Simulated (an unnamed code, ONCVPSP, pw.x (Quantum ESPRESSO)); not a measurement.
From atom to crystal: ONCV potential for boron

```json
{
 "Element": "boron (B)",
 "Generator": "ONCVPSP 4.0.1.1 (patched build)",
 "Type": "optimised norm-conserving Vanderbilt (ONCV)",
 "Functional": "PBE",
 "Relativity": "scalar-relativistic",
 "Frozen core": "[He]",
 "Valence charge": "3",
 "Reference configuration": "2s1.75 2p1.25",
 "Partial waves": "2s: rc 1.45 bohr, ncon 3, nbas 6, qcut 3.7 1/bohr, 1 projector; 2p: rc 2.15 bohr, ncon 4, nbas 8, qcut 6.5 1/bohr, 2 projectors, debl 3.5 Ha; d scattering state at 0.32 Ha: rc 2.30 bohr, ncon 4, nbas 7, qcut 3.5 1/bohr, 2 projectors, debl 1 Ha",
 "Local potential": "polynomial inside 1.30 bohr (lpopt 5, dvloc0 0 Ha)",
 "Core correction": "Teter function, fcfact 2.25, rcfact 1.15"
}
```

Crystal test: diamond B in pw.x 7.5, no spin, 11³ k-points, Fermi–Dirac smearing 0.01 Ry, cutoffs 100/400 Ry. The reference is all-electron LAPW (unnamed code) with the same functional, mesh and smearing; V0 and B0 come from Birch–Murnaghan fits to the pressures at five volumes. Errors are pseudo minus all-electron; Δ is the rms difference of the E(V) curves that follow from these fits, minima aligned, over ±6 % about the mean V0. Mesh and smearing are coarse, so the numbers serve the comparison and aren't converged zero-temperature values; the lattice is a test structure that the element need not adopt.

```tsv
V (Å³/atom)	P all-electron (GPa)	P pseudo (GPa)
7.899	10.02	5.63
8.107	4.78	0.79
8.315	0.11	-3.52
8.523	-4.05	-7.38
8.731	-7.77	-10.81
```

All-electron: a0 = 4.053 Å (V0 = 8.32 Å³/atom), B0 = 175.9 GPa.

Pseudopotential: mean pressure error (GPa): -3.68; a0 (Å): 4.024; a0 error (%): -0.71; B0 error (%): -0.3; Δ (meV/atom): 6.8. The largest radius (2.30 bohr) exceeds half the bond length (1.66 bohr), so the spheres overlap, which is one possible source of error among others. This is a poor potential for the solid.

Problem. At the middle volume, how do free energy and pressure move when the wave cutoff is lowered (ecutrho kept at four times it)?

Solution.

| cutoff (Ry) | shift of F (meV/atom) | shift of P (GPa) |
| --- | --- | --- |
| 45 | +23.0 | -0.07 |
| 60 | +20.0 | -0.31 |
| 80 | +4.5 | -0.58 |

Input at the middle volume:

```
&control
  calculation='scf', prefix='x', pseudo_dir='./', outdir='./tmp', tstress=.true., disk_io='low'
/
&system
  ibrav=0, nat=2, ntyp=1, ecutwfc=100, ecutrho=400, nbnd=10,
  occupations='smearing', smearing='fd', degauss=0.01
/
&electrons
  conv_thr=1e-09, mixing_beta=0.4, electron_maxstep=70
/
ATOMIC_SPECIES
B 1.0 B.UPF
CELL_PARAMETERS angstrom
  0.00000000 2.02591281 2.02591281
  2.02591281 0.00000000 2.02591281
  2.02591281 2.02591281 0.00000000
ATOMIC_POSITIONS crystal
B 0.0000 0.0000 0.0000
B 0.2500 0.2500 0.2500
K_POINTS automatic
11 11 11 0 0 0
```

```bash
pw.x < B.scf.in > B.scf.out
```

Lines of the output:

```
Message from routine setup:
     using ibrav=0 with symmetry is DISCOURAGED, use correct ibrav instead
     lattice parameter (alat)  =       5.4142  a.u.
     unit-cell volume          =     112.2248 (a.u.)^3
     number of electrons       =         6.00
     number of Kohn-Sham states=           10
     kinetic-energy cutoff     =     100.0000  Ry
     charge density cutoff     =     400.0000  Ry
     scf convergence threshold =      1.0E-09
     Exchange-correlation= PBE
     number of k points=    56  Fermi-Dirac smearing, width (Ry)=  0.0100
     iteration #  1     ecut=   100.00 Ry     beta= 0.40
     total energy              =     -11.36974433 Ry
     estimated scf accuracy    <       0.03828404 Ry
     iteration #  2     ecut=   100.00 Ry     beta= 0.40
     total energy              =     -11.36707674 Ry
     estimated scf accuracy    <       0.01055683 Ry
     iteration #  3     ecut=   100.00 Ry     beta= 0.40
     total energy              =     -11.36766325 Ry
     estimated scf accuracy    <       0.00005661 Ry
     iteration #  4     ecut=   100.00 Ry     beta= 0.40
     total energy              =     -11.36767006 Ry
     estimated scf accuracy    <       0.00000092 Ry
     iteration #  5     ecut=   100.00 Ry     beta= 0.40
     total energy              =     -11.36767008 Ry
     estimated scf accuracy    <       0.00000002 Ry
     iteration #  6     ecut=   100.00 Ry     beta= 0.40
     total energy              =     -11.36767013 Ry
     estimated scf accuracy    <       0.00000021 Ry
     iteration #  7     ecut=   100.00 Ry     beta= 0.40
     the Fermi energy is     6.4070 ev
!    total energy              =     -11.36767014 Ry
     estimated scf accuracy    <          1.0E-10 Ry
     smearing contrib. (-TS)   =      -0.00445780 Ry
     The total energy is F=E-TS. E is the sum of the following terms:
     one-electron contribution =       5.08404385 Ry
     hartree contribution      =       0.60102631 Ry
     xc contribution           =      -4.38478743 Ry
     ewald contribution        =     -12.66349507 Ry
     convergence has been achieved in   7 iterations
          total   stress  (Ry/bohr**3)                   (kbar)     P=      -35.24
```

The run at the middle volume (56 k-points, 7 iterations) took about 14 s on one core of a shared host (Neoverse-V2, 96 threads, 742 GiB, load 87).
